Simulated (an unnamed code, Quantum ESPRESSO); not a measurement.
# Ca(111), 5 layers, one monolayer of S on hcp sites: vacuum level and surface dipole, part 3 of 6

How much energy does it take to lift an electron out of Ca(111), 5 layers, one monolayer of S on hcp sites, and how far do the settings matter?

Quantum ESPRESSO 7.5; plane-wave DFT, PBE, GBRV ultrasoft pseudopotentials; geometry and cross-check by the unnamed code with PAW datasets.

So far. Step 4 (Electrostatic potential): The vacuum is flat to 1.8 meV/Å, so its level is well defined. Inside the slab the curve depends on the local part of the pseudopotentials; only the vacuum level has a meaning of its own. Step 5 (Macroscopic average): Where the running mean is not flat inside, average.x's window, rounded to the grid, doesn't match the spacings there.

## (6) Density by pp.x

The density shows how far the electrons spill into the vacuum.

File rho.in:

```
&inputpp
  prefix = 'scf'
  outdir = './out'
  filplot = 'rho.dat'
  plot_num = 0
/
```

The run is started by

```bash
$ OMP_NUM_THREADS=1 mpirun -n 4 pp.x -in rho.in > rho.out
```

The log of the run:

```text
[banner, memory and clock lines left out]
Program POST-PROC v.7.5 starts

          URL

     ./out/scf.save/

     IMPORTANT: XC functional enforced from input :
     Exchange-correlation= PBE
                           (   1   4   3   4   0   0   0)
     Any further DFT definition will be discarded
     Please, verify this is what you really want

     negative rho (up, down):  4.921E-05 0.000E+00

     Adding external electric field

     Computed dipole along edir(3) :
        Dipole               -0.5668 Ry au,         -1.4406 Debye
        Dipole field         -0.0025 Ry au,

        Potential amp.        0.2840 Ry
        Total length         57.8464 bohr

     Calling punch_plot, plot_num =   0
     Writing data to file  rho.dat
     Message from routine chdens:
     namelist plot not found or invalid, exiting
```

Read from the output:

| Item | Value |
| --- | --- |
| electrons by integration | 56.00 e |

The valence density, planar mean oscillates, so the rows of the table below give means over windows of 3.21 Å about each position, cut where the curve ends. Its maxima inside the range that stand out by 2 % of the span (Å: e/Å³): 8.3: 0.585, 11.5: 0.580, 14.7: 0.580, 17.9: 0.585, 21.4: 0.688. Its minima: 10.0: 0.0502, 13.2: 0.0505, 16.3: 0.0514, 19.6: 0.0342.

Mean over planes. The valence density, planar mean by z; means over each step:

z (Å), valence density, planar mean (e/Å³) and a bar:
```
     1.60      0.000 
     4.81      0.003 
     8.02      0.224 #####################
    11.23      0.231 #####################
    14.44      0.231 #####################
    17.65      0.231 #####################
    20.86      0.323 ##############################
    24.07      0.051 #####
    27.28      0.000
```

Valence density in the ca plane at fractional y = 0.667, with atoms of Ca and S within 0.2 Å of it. It is the smooth field of the valence electrons, not physical close to the nuclei.

Values in e/Å³, 6 rows by 16 columns, each cell a mean:
```
0.1 0.1 0.1 0.2 0.8 0.1 0.0 0.2 0.7 0.4 0.0 0.0 0.0 0.0 0.0 0.0
0.1 0.1 0.1 1.0 3.9 0.6 0.1 0.3 0.9 0.7 0.0 0.0 0.0 0.0 0.0 0.0
0.1 0.1 0.1 0.7 3.4 0.4 0.1 0.3 0.9 0.6 0.0 0.0 0.0 0.0 0.0 0.0
0.1 0.1 0.1 0.1 0.3 0.1 0.0 0.1 0.4 0.2 0.0 0.0 0.0 0.0 0.0 0.0
0.1 0.1 0.1 0.1 0.1 0.0 0.0 0.1 0.1 0.0 0.0 0.0 0.0 0.0 0.0 0.0
0.1 0.1 0.1 0.1 0.1 0.0 0.0 0.1 0.1 0.1 0.0 0.0 0.0 0.0 0.0 0.0
```
Columns run along c (16.0 Å, from fractional 0.43 to 0.93 of the cell), rows up along a (3.9 Å). Atoms in or near the plane, at fractional coordinates: Ca at (0.56, 0.67), S at (0.70, 0.67).

The density integrates to 56.000 electrons, as the 56 of the input ask.

## (7) Projected density of states

Projections on atomic orbitals tell which layers and orbitals hold the states near the zero of energy.

File pdos.in:

```
&projwfc
  prefix = 'scf'
  outdir = './out'
  filpdos = 'pdos'
  Emin = -7.836
  Emax = 4.164
  DeltaE = 0.1
  ngauss = 0
  degauss = 0.01
/
```

The run is started by

```bash
$ OMP_NUM_THREADS=1 mpirun -n 4 projwfc.x -in pdos.in > pdos.out
```

The log of the run:

```text
[banner, memory and clock lines left out]
Program PROJWFC v.7.5 starts

          URL

     ./out/scf.save/

     IMPORTANT: XC functional enforced from input :
     Exchange-correlation= PBE
                           (   1   4   3   4   0   0   0)
     Any further DFT definition will be discarded
     Please, verify this is what you really want

     negative rho (up, down):  4.921E-05 0.000E+00

     Adding external electric field

     Computed dipole along edir(3) :
        Dipole               -0.5668 Ry au,         -1.4406 Debye
        Dipole field         -0.0025 Ry au,

        Potential amp.        0.2840 Ry
        Total length         57.8464 bohr

     Gaussian broadening (read from input): ngauss,degauss=   0    0.010000

     Calling projwave ....
     one sub-group per band group will be used

     linear algebra parallelized on   4 procs

  Problem Sizes
  natomwfc =           54
  nx       =           27
  nbnd     =           34
  nkstot   =           20
  npwx     =         3300
  nkb      =          108

     Atomic states used for projection
     (read from pseudopotential files):

     state #   1: atom   1 (Ca ), wfc  1 (l=0 m= 1)
     state #   2: atom   1 (Ca ), wfc  2 (l=1 m= 1)
     state #   3: atom   1 (Ca ), wfc  2 (l=1 m= 2)
     state #   4: atom   1 (Ca ), wfc  2 (l=1 m= 3)
     state #   5: atom   1 (Ca ), wfc  3 (l=0 m= 1)
     state #   6: atom   1 (Ca ), wfc  4 (l=2 m= 1)
     state #   7: atom   1 (Ca ), wfc  4 (l=2 m= 2)
     state #   8: atom   1 (Ca ), wfc  4 (l=2 m= 3)
     state #   9: atom   1 (Ca ), wfc  4 (l=2 m= 4)
     state #  10: atom   1 (Ca ), wfc  4 (l=2 m= 5)
     state #  11: atom   2 (Ca ), wfc  1 (l=0 m= 1)
     state #  12: atom   2 (Ca ), wfc  2 (l=1 m= 1)
     state #  13: atom   2 (Ca ), wfc  2 (l=1 m= 2)
     state #  14: atom   2 (Ca ), wfc  2 (l=1 m= 3)
     state #  15: atom   2 (Ca ), wfc  3 (l=0 m= 1)
     state #  16: atom   2 (Ca ), wfc  4 (l=2 m= 1)
     state #  17: atom   2 (Ca ), wfc  4 (l=2 m= 2)
     state #  18: atom   2 (Ca ), wfc  4 (l=2 m= 3)
     state #  19: atom   2 (Ca ), wfc  4 (l=2 m= 4)
     state #  20: atom   2 (Ca ), wfc  4 (l=2 m= 5)
     state #  21: atom   3 (Ca ), wfc  1 (l=0 m= 1)
     state #  22: atom   3 (Ca ), wfc  2 (l=1 m= 1)
     state #  23: atom   3 (Ca ), wfc  2 (l=1 m= 2)
     state #  24: atom   3 (Ca ), wfc  2 (l=1 m= 3)
     state #  25: atom   3 (Ca ), wfc  3 (l=0 m= 1)
     state #  26: atom   3 (Ca ), wfc  4 (l=2 m= 1)
     state #  27: atom   3 (Ca ), wfc  4 (l=2 m= 2)
     state #  28: atom   3 (Ca ), wfc  4 (l=2 m= 3)
     state #  29: atom   3 (Ca ), wfc  4 (l=2 m= 4)
     state #  30: atom   3 (Ca ), wfc  4 (l=2 m= 5)
     state #  31: atom   4 (Ca ), wfc  1 (l=0 m= 1)
     state #  32: atom   4 (Ca ), wfc  2 (l=1 m= 1)
     state #  33: atom   4 (Ca ), wfc  2 (l=1 m= 2)
     state #  34: atom   4 (Ca ), wfc  2 (l=1 m= 3)
     state #  35: atom   4 (Ca ), wfc  3 (l=0 m= 1)
     state #  36: atom   4 (Ca ), wfc  4 (l=2 m= 1)
     state #  37: atom   4 (Ca ), wfc  4 (l=2 m= 2)
     state #  38: atom   4 (Ca ), wfc  4 (l=2 m= 3)
     state #  39: atom   4 (Ca ), wfc  4 (l=2 m= 4)
     state #  40: atom   4 (Ca ), wfc  4 (l=2 m= 5)
     state #  41: atom   5 (Ca ), wfc  1 (l=0 m= 1)
     state #  42: atom   5 (Ca ), wfc  2 (l=1 m= 1)
     state #  43: atom   5 (Ca ), wfc  2 (l=1 m= 2)
     state #  44: atom   5 (Ca ), wfc  2 (l=1 m= 3)
     state #  45: atom   5 (Ca ), wfc  3 (l=0 m= 1)
     state #  46: atom   5 (Ca ), wfc  4 (l=2 m= 1)
     state #  47: atom   5 (Ca ), wfc  4 (l=2 m= 2)
     state #  48: atom   5 (Ca ), wfc  4 (l=2 m= 3)
     state #  49: atom   5 (Ca ), wfc  4 (l=2 m= 4)
     state #  50: atom   5 (Ca ), wfc  4 (l=2 m= 5)
     state #  51: atom   6 (S  ), wfc  1 (l=0 m= 1)
     state #  52: atom   6 (S  ), wfc  2 (l=1 m= 1)
     state #  53: atom   6 (S  ), wfc  2 (l=1 m= 2)
     state #  54: atom   6 (S  ), wfc  2 (l=1 m= 3)

[... projections of each state ...]
Lowdin Charges:

     Atom #   1: total charge =   9.7994, s =  3.1775,
     Atom #   1: total charge =   9.7994, p =  5.9914, pz=  1.9974, px=  1.9970, py=  1.9970,
     Atom #   1: total charge =   9.7994, d =  0.6304, dz2=  0.0877, dxz=  0.0996, dyz=  0.0996, dx2-y2=  0.1718, dxy=  0.1718,
     Atom #   2: total charge =   9.8643, s =  3.0845,
     Atom #   2: total charge =   9.8643, p =  5.9897, pz=  1.9965, px=  1.9966, py=  1.9966,
     Atom #   2: total charge =   9.8643, d =  0.7901, dz2=  0.1420, dxz=  0.1710, dyz=  0.1710, dx2-y2=  0.1530, dxy=  0.1530,
     Atom #   3: total charge =   9.8577, s =  3.0711,
     Atom #   3: total charge =   9.8577, p =  5.9893, pz=  1.9963, px=  1.9965, py=  1.9965,
     Atom #   3: total charge =   9.8577, d =  0.7973, dz2=  0.1472, dxz=  0.1736, dyz=  0.1736, dx2-y2=  0.1514, dxy=  0.1514,
     Atom #   4: total charge =   9.7712, s =  3.0791,
     Atom #   4: total charge =   9.7712, p =  5.9889, pz=  1.9958, px=  1.9965, py=  1.9965,
     Atom #   4: total charge =   9.7712, d =  0.7032, dz2=  0.1621, dxz=  0.1089, dyz=  0.1089, dx2-y2=  0.1617, dxy=  0.1617,
     Atom #   5: total charge =   9.6283, s =  2.4984,
     Atom #   5: total charge =   9.6283, p =  5.9820, pz=  1.9919, px=  1.9950, py=  1.9950,
     Atom #   5: total charge =   9.6283, d =  1.1480, dz2=  0.1456, dxz=  0.2242, dyz=  0.2242, dx2-y2=  0.2770, dxy=  0.2770,
     Atom #   6: total charge =   6.3855, s =  1.7039,
     Atom #   6: total charge =   6.3855, p =  4.6816, pz=  1.4584, px=  1.6116, py=  1.6116,
     Atom #   6: total charge =   6.3855, d =  0.0000, dz2=  0.0000, dxz=  0.0000, dyz=  0.0000, dx2-y2=  0.0000, dxy=  0.0000,
     Spilling Parameter:   0.0124
```

This step gave:

```
spilling of the projection : 0.0124
```

Projected DOS an atom over height of the atomic layer and energy from the Fermi level. Columns are the atomic layers from the bottom up.

Values in states/eV, 22 rows by 6 columns, each cell a mean:
```
2.27 2.01 1.87 1.97 0.31 0.20
1.56 1.24 1.25 1.54 0.29 0.37
0.75 0.84 0.85 0.71 0.83 3.90
0.62 0.49 0.58 0.44 0.65 2.71
0.78 0.85 0.69 0.90 0.68 2.42
0.55 0.75 0.81 0.51 0.83 1.85
0.35 0.23 0.22 0.27 0.22 0.34
0.63 0.48 0.49 0.64 0.11 0.08
0.20 0.33 0.38 0.25 0.02 0.02
0.27 0.18 0.10 0.30 0.02 0.01
0.14 0.29 0.30 0.19 0.01 0.00
0.02 0.05 0.06 0.03 0.00 0.00
0.00 0.00 0.00 0.00 0.00 0.00
0.00 0.00 0.00 0.00 0.00 0.00
0.00 0.00 0.00 0.00 0.00 0.00
0.00 0.00 0.00 0.00 0.00 0.00
0.00 0.00 0.00 0.00 0.00 0.00
0.00 0.00 0.00 0.00 0.00 0.00
0.00 0.00 0.00 0.00 0.00 0.00
0.00 0.00 0.00 0.00 0.00 0.00
0.00 0.00 0.00 0.00 0.00 0.00
0.00 0.00 0.00 0.00 0.00 0.00
```
Columns: height of the atomic layer (Å) from 8.3 to 22.2 (not evenly spaced); rows upwards: energy from the Fermi level (eV) from -8 to 0.7.

The atomic orbitals miss 1.2 % of the occupied states; for empty states the projections can miss much more.

## (8) Self-consistent run: open boundaries by the effective screening medium

The effective screening medium with bc1 puts vacuum on both sides and removes the images along the normal. The slab must sit about z = 0, symmetry is kept, and the .esm1 file holds the planar potential.

File esm.in:

```
&control
  prefix = 'esm'
  outdir = './out'
  pseudo_dir = './pseudo'
  calculation = 'scf'
  tprnfor = .true.
/
&system
  ibrav = 0
  nat = 6
  ntyp = 2
  ecutwfc = 40
  ecutrho = 200
  occupations = 'smearing'
  smearing = 'mv'
  degauss = 0.02
  assume_isolated = 'esm'
  esm_bc = 'bc1'
/
&electrons
  conv_thr = 1e-07
  mixing_beta = 0.4
  electron_maxstep = 120
  mixing_mode = 'local-TF'
/
ATOMIC_SPECIES
  Ca  40.0780  ca_pbe_v1.uspp.F.UPF
  S   32.0600  s_pbe_v1.4.uspp.F.UPF
CELL_PARAMETERS angstrom
  3.94565583902055 0.00000000000000 0.00000000000000
  1.97282791951028 3.41703819118220 0.00000000000000
  0.00000000000000 0.00000000000000 31.88645800830000
ATOMIC_POSITIONS crystal
  Ca  0.666666666667 0.666666666667 -0.217762922040
  Ca  -0.000000000000 -0.000000000000 -0.116728981440
  Ca  0.333333333333 0.333333333333 -0.015695040940
  Ca  0.666666666667 0.666666666667 0.083582865871
  Ca  -0.000000000000 -0.000000000000 0.185424021345
  S   0.666666666667 0.666666666667 0.217762922040
K_POINTS automatic
  6 6 1 0 0 0
```

The run is started by

```bash
$ OMP_NUM_THREADS=1 mpirun -n 4 pw.x -nk 2 -in esm.in > esm.out
```

The log of the run:

```text
[banner, memory and clock lines left out]
Program PWSCF v.7.5 starts
[citation notice left out]

[...]
Message from routine setup:
[...]
bravais-lattice index     =            0
     lattice parameter (alat)  =       7.4562  a.u.
     unit-cell volume          =    2901.1616 (a.u.)^3
     number of atoms/cell      =            6
     number of atomic types    =            2
     number of electrons       =        56.00
     number of Kohn-Sham states=           34
     kinetic-energy cutoff     =      40.0000  Ry
     charge density cutoff     =     200.0000  Ry
     scf convergence threshold =      1.0E-07
     mixing beta               =       0.4000
     number of iterations used =            8  local-TF  mixing
     Exchange-correlation=  SLA  PW   PBX  PBC
                           (   1   4   3   4   0   0   0)

     Effective Screening Medium Method
     Boundary Conditions: Vacuum-Slab-Vacuum
     total charge in unit cell        =   0.0000
     grid points for fit at edges     =        4

[...]
PseudoPot. # 1 for Ca read from file:
     ./pseudo/ca_pbe_v1.uspp.F.UPF
     Pseudo is Ultrasoft + core correction, Zval = 10.0
     Generated by new atomic code, or converted to UPF format
     Using radial grid of  845 points,  6 beta functions with:
                l(1) =   0
                l(2) =   0
                l(3) =   1
                l(4) =   1
                l(5) =   2
                l(6) =   2
     Q(r) pseudized with  8 coefficients,  rinner =    1.500   1.500   1.500
                                                       1.500   1.500

     PseudoPot. # 2 for S  read from file:
     ./pseudo/s_pbe_v1.4.uspp.F.UPF
     Pseudo is Ultrasoft + core correction, Zval =  6.0
     Generated by new atomic code, or converted to UPF format
     Using radial grid of  907 points,  6 beta functions with:
                l(1) =   0
                l(2) =   0
                l(3) =   1
                l(4) =   1
                l(5) =   2
                l(6) =   2
     Q(r) pseudized with  8 coefficients,  rinner =    1.300   1.300   1.300
                                                       1.300   1.300

     atomic species   valence    mass     pseudopotential
     Ca               10.00    40.07800     Ca( 1.00)
     S                 6.00    32.06000     S ( 1.00)

      6 Sym. Ops. (no inversion) found

[...]
number of k points=     7  Marzari-Vanderbilt smearing, width (Ry)=  0.0200
[...]
Dense  grid:   138559 G-vectors     FFT dimensions: (  36,  36, 288)

     Smooth grid:    98673 G-vectors     FFT dimensions: (  30,  30, 243)

     Initial potential from superposition of free atoms

     starting charge      55.9727, renormalised to      56.0000

     negative rho (up, down):  3.437E-05 0.000E+00
     Starting wfcs are   54 randomized atomic wfcs

     Self-consistent Calculation

     iteration #  1     ecut=    40.00 Ry     beta= 0.40
     Davidson diagonalization with overlap
     ethr =  1.00E-02,  avg # of iterations =  1.0

     total energy              =    -398.69670932 Ry
     estimated scf accuracy    <       0.88876068 Ry

     iteration #  2     ecut=    40.00 Ry     beta= 0.40
[...]
negative rho (up, down):  9.931E-05 0.000E+00

[...]
total energy              =    -398.87035387 Ry
     estimated scf accuracy    <       1.33313149 Ry

     iteration #  3     ecut=    40.00 Ry     beta= 0.40
[...]
negative rho (up, down):  2.925E-04 0.000E+00

[...]
total energy              =    -398.66050538 Ry
     estimated scf accuracy    <       1.90399388 Ry

     iteration #  4     ecut=    40.00 Ry     beta= 0.40
[...]
negative rho (up, down):  4.107E-04 0.000E+00

[...]
total energy              =    -398.75657240 Ry
     estimated scf accuracy    <       0.14088285 Ry

     iteration #  5     ecut=    40.00 Ry     beta= 0.40
[...]
c_bands:  2 eigenvalues not converged
     c_bands:  1 eigenvalues not converged
     c_bands:  3 eigenvalues not converged
[...]
negative rho (up, down):  3.829E-04 0.000E+00

[...]
total energy              =    -398.84565952 Ry
     estimated scf accuracy    <       0.11913060 Ry

     iteration #  6     ecut=    40.00 Ry     beta= 0.40
[...]
c_bands:  1 eigenvalues not converged
[...]
negative rho (up, down):  2.347E-06 0.000E+00

[...]
total energy              =    -398.83000238 Ry
     estimated scf accuracy    <       0.11771244 Ry

[...]
iteration # 46     ecut=    40.00 Ry     beta= 0.40
[...]
negative rho (up, down):  2.081E-05 0.000E+00

[...]
total energy              =    -398.83704974 Ry
     estimated scf accuracy    <       0.00000106 Ry

     iteration # 47     ecut=    40.00 Ry     beta= 0.40
[...]
negative rho (up, down):  2.525E-05 0.000E+00

[...]
total energy              =    -398.83704729 Ry
     estimated scf accuracy    <       0.00000016 Ry

     iteration # 48     ecut=    40.00 Ry     beta= 0.40
[...]
c_bands:  1 eigenvalues not converged
     c_bands:  1 eigenvalues not converged
[...]
negative rho (up, down):  3.542E-05 0.000E+00

[...]
total energy              =    -398.83704309 Ry
     estimated scf accuracy    <       0.00000010 Ry

     iteration # 49     ecut=    40.00 Ry     beta= 0.40
[...]
negative rho (up, down):  4.918E-05 0.000E+00

[...]
End of self-consistent calculation

          k = 0.0000 0.0000 0.0000 ( 12415 PWs)   bands (ev):

   -47.5086 -47.2782 -47.1110 -47.0912 -43.7661 -28.5403 -28.4053 -28.4053
   -28.2927 -28.1952 -28.1952 -28.1196 -28.0554 -28.0410 -28.0410 -28.0214
   -28.0214 -24.9986 -24.7877 -24.7877 -15.3826  -8.8586  -8.4095  -7.6485
    -6.8161  -6.2607  -5.3611  -5.3611  -5.0341  -4.4766  -3.9561  -3.4131
    -2.9163  -2.8963

          k = 0.0000 0.1925 0.0000 ( 12467 PWs)   bands (ev):

   -47.5067 -47.2762 -47.1090 -47.0893 -43.7631 -28.5370 -28.4287 -28.4110
   -28.2886 -28.2195 -28.2010 -28.1147 -28.0687 -28.0521 -28.0470 -28.0432
   -28.0267 -24.9915 -24.8372 -24.7973 -15.2704  -8.4574  -8.0225  -7.2901
    -6.5285  -5.9960  -5.7205  -5.3053  -4.9291  -4.3435  -3.8987  -3.4912
    -3.3531  -3.2595

[...]
the Fermi energy is    -4.9791 ev

!    total energy              =    -398.83703838 Ry
     estimated scf accuracy    <       0.00000003 Ry
     smearing contrib. (-TS)   =       0.00263367 Ry
     internal energy E=F+TS    =    -398.83967206 Ry

     The total energy is F=E-TS. E is the sum of the following terms:
     one-electron contribution =    8526.89685956 Ry
     hartree contribution      =   -4278.15794291 Ry
     xc contribution           =     -67.54804440 Ry
     ewald contribution        =   -4580.03054431 Ry

     convergence has been achieved in  49 iterations

     negative rho (up, down):  4.918E-05 0.000E+00

     Forces acting on atoms (cartesian axes, Ry/au):

     atom    1 type  1   force =     0.00000000    0.00000000    0.00298445
     atom    2 type  1   force =     0.00000000    0.00000000   -0.00099071
     atom    3 type  1   force =     0.00000000    0.00000000   -0.00163804
     atom    4 type  1   force =     0.00000000    0.00000000    0.00141566
     atom    5 type  1   force =     0.00000000    0.00000000    0.00499968
     atom    6 type  2   force =     0.00000000    0.00000000   -0.00686419

     Total force =     0.009311     Total SCF correction =     0.000591

[...]
```

This step gave:

| Property | Result |
| --- | --- |
| free energy | -5426.4544 eV |
| Fermi energy | -4.979 eV |
| vacuum line at the lower end of the cell, over the Fermi level | 2.975 eV |
| vacuum line at the upper end of the cell, over the Fermi level | 6.983 eV |

Electrostatic potential energy of an electron; zero at the Fermi level. Potential energy, planar mean against z:

| z (Å) | potential energy, planar mean (eV) |
| --- | --- |
| -15 | 2.97 |
| -14 | 2.97 |
| -13 | 2.97 |
| -12 | 2.97 |
| -11 | 2.96 |
| -10 | 2.87 |
| -9 | 2.33 |
| -8 | -0.433 |
| -7 | -11.4 |
| -6 | -0.514 |
| -5 | 1.12 |
| -4 | -9.39 |
| -3 | -2.57 |
| -2 | 1.63 |
| -1 | -5.87 |
| 0 | -5.84 |
| 1 | 1.46 |
| 2 | -3.32 |
| 3 | -8.67 |
| 4 | 0.765 |
| 5 | 0.251 |
| 6 | -8.98 |
| 7 | -6.76 |
| 8 | 5.68 |
| 9 | 6.93 |
| 10 | 6.98 |
| 11 | 6.98 |
| 12 | 6.98 |
| 13 | 6.98 |
| 14 | 6.98 |
| 15 | 6.98 |

The vacuum levels are read from the outermost 0.7 Å of the cell on either side.

The run needed 49 iterations to bring the estimated error under 1e-07 Ry; the largest force on any atom, held or free, is 0.18 eV/Å.

The upper level is 6.983 eV against 6.990 eV from the periodic run.

[end of part 3 of 6]

[Logs are printed without paths, hosts, clocks, repeated set-up lines and the standing remarks that a program may print on its own settings, such as how far it seeks lower states.]

[Hosts, paths, dates, database ids (printed as entryN), source tags and the programs' standing remarks are cut or masked in the printed files.]

[Maps of the electrostatic potential energy from the unnamed code leave out the sawtooth potential of an applied field or a dipole correction, so their vacuum need not be flat; planar profiles and work functions include it.]
